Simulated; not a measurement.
Charge transition levels of O started in the widest void in β-Si3N4 (first site at 0.068, 0.075, 0.448 in fractions of the cell)

Supercell of 43 atoms (a = 7.625 Å, b = 7.625 Å, c = 8.731 Å, α = 90.00°, β = 90.00°, γ = 120.00°), the single k point (¼, ¼, ¼) without its symmetry partners, the program with PAW and plane waves, without spin–orbit coupling. Each charge state was relaxed with PBEsol; other functionals are single points on PBEsol atoms; where several starts ran, each row takes the lowest. The valence top and gap of the host come from its small cell on a dense mesh, with the band extrema sought between the mesh points, lined up by the mean potential. Energies hold the monopole and alignment terms (assumed dielectric constant 8) and put the Fermi level at the host's valence top.

PBEsol (host gap 4.19 eV):

```tsv
charge	energy less that of q = +1 (eV)	moment (μB)	nearest atoms to the placed atom or the middle of the vacant sites (Å)
+1*	0.000	1.0	N 1.48, Si 1.86, N 2.49, Si 2.54
0	-0.452	0 (no spin)	N 1.50, Si 1.82, N 2.54, N 2.54
−1	1.439	1.0	Si 1.74, N 2.16, N 2.52, N 2.53
−2	3.020	0 (no spin)	Si 1.75, Si 1.76, N 2.27, N 2.41
```

**Question.** Where do the PBEsol transition levels lie? A level (q/q′) is [E(q′) − E(q)]/(q − q′).

**Answer.** Among the charges computed, from the valence top: (+1/0) at -0.45 eV (with a starred state), below the gap; (0/−2) at 1.74 eV. The state −1 is never the lowest among those computed.

**Question.** With a host gap of 5.76 eV, estimate where HSE06 puts the levels of the charges 0, −1, −2.

**Answer.** Among the charges computed, from the valence top: (0/−2) at 2.71 eV. The state −1 is never the lowest among those computed.

HSE06 (host gap 5.76 eV):

| charge | energy less that of q = 0 (eV) | moment (μB) | nearest atoms to the placed atom or the middle of the vacant sites (Å) |
| --- | --- | --- | --- |
| 0 | 0.000 | 0 (no spin) | N 1.50, Si 1.82, N 2.54, N 2.54 |
| −1 | 2.729 | 1.0 | Si 1.74, N 2.16, N 2.52, N 2.53 |
| −2 | 5.415 | 0 (no spin) | Si 1.75, Si 1.76, N 2.27, N 2.41 |

r²SCAN (host gap 4.98 eV):

```
charge  energy less that of q = +1 (eV)  moment (μB)  nearest atoms to the placed atom or the middle of the vacant sites (Å)
    +1                            0.000          1.0                                        N 1.48, Si 1.86, N 2.49, Si 2.54
     0                           -0.418  0 (no spin)                                         N 1.50, Si 1.82, N 2.54, N 2.54
    −1                            1.516          1.0                                         Si 1.74, N 2.16, N 2.52, N 2.53
```

**Question.** Where do the r²SCAN transition levels lie? A level (q/q′) is [E(q′) − E(q)]/(q − q′).

**Answer.** Among the charges computed, from the valence top: (+1/0) at -0.42 eV, below the gap; (0/−1) at 1.93 eV.

**Question.** By HSE06 the formation energies against the elements at the valence top are 1.84 eV (q = 0), 4.56 eV (q = −1), 7.25 eV (q = −2). Which of these states is stable with the Fermi level 4.32 eV above the valence top?

**Answer.** E(q) + q·E_F gives 1.84 eV (q = 0), 0.24 eV (q = −1), -1.39 eV (q = −2), so q = −2 (charges beyond the list could lie lower).

* the charge sits partly or wholly in a band of the host, so this cell can't place a level with this state, and a match or miss with it says little.

A level within a few tenths of an eV of an edge may be shallow, or near the edge only because that functional's gap is too small. A cell of this size at one k point can't place a shallow carrier.

Semilocal functionals tend to spread a hole or an electron that a hybrid traps, and a hybrid on PBEsol atoms lacks the distortion that traps it.

Each state relaxed from few starts and may have missed a lower structure; the structure can change with the charge, also beyond the atoms listed.

The alignment term reaches 0.37 eV here, and the levels are uncertain by a good part of that.

By PBEsol the host's top filled band at this k point lies 0.42 eV below the valence top and its lowest empty band 0.52 eV above the conduction edge. A charge in those bands shifts the levels by as much, and the point-charge term doesn't apply to it.

A level outside the gap means that one of its two charge states isn't stable for a Fermi level in the gap, in this cell.

Interstitial oxygen acts here as a deep acceptor that can take up two electrons, with its (0/−2) level somewhat below midgap in both PBEsol and HSE06. The distances suggest why. In the neutral state oxygen is bound to a lattice nitrogen at 1.50 Å, much like a peroxide linkage, with a weaker contact to silicon. Added electrons probably enter the N–O antibonding orbital: the nearest N–O distance grows to 2.16 Å at −1, as expected of a half-broken bond, and at −2 oxygen sits between two silicon atoms in a more oxide-like setting. This relaxation can repay the repulsion between the two electrons and so favour their capture as a pair.

PBEsol gives that pairing a clear margin, but in HSE06 the −1 state misses stability by so little that the order of the two single-electron steps remains open. r²SCAN, without a −2 state, can't decide it. Nor do these results show how oxygen divides between this interstitial form and substitution for nitrogen, where it would normally be a donor.

Time and hardware: 24 of the runs behind this (inputs of 2 to 43 atoms) took 2.1 s to 1.7 min of wall time each (median 18 s), on 2 to 8 threads of Arm Neoverse V2 (where recorded), plus one NVIDIA GB300 GPU for 4 of the runs. Among them: PBEsol single point (5 runs, 2 to 42 atoms), 2.1 to 6.9 s each on 7 to 8 threads, plus one NVIDIA GB300 GPU for 2 of the runs; r2SCAN single point (8 runs, 2 to 43 atoms), 2.2 to 30 s each on 2 to 8 threads, plus one NVIDIA GB300 GPU for one of the runs; PBEsol relaxation (3 runs, 43 atoms), 21 s to 1.7 min each on 7 threads; HSE06 single point (7 runs, 2 to 43 atoms), 3.9 to 78 s each on 2 to 8 threads, plus one NVIDIA GB300 GPU for one of the runs. Launch command of the longest: `dft run in.yaml --threads 7 --pin off --max-ram 13300MiB --runs-dir r --events-out ev --progress --plain`. The times give a sense of scale, and aren't a controlled comparison. Some machines were shared with other jobs. The program was a development build.
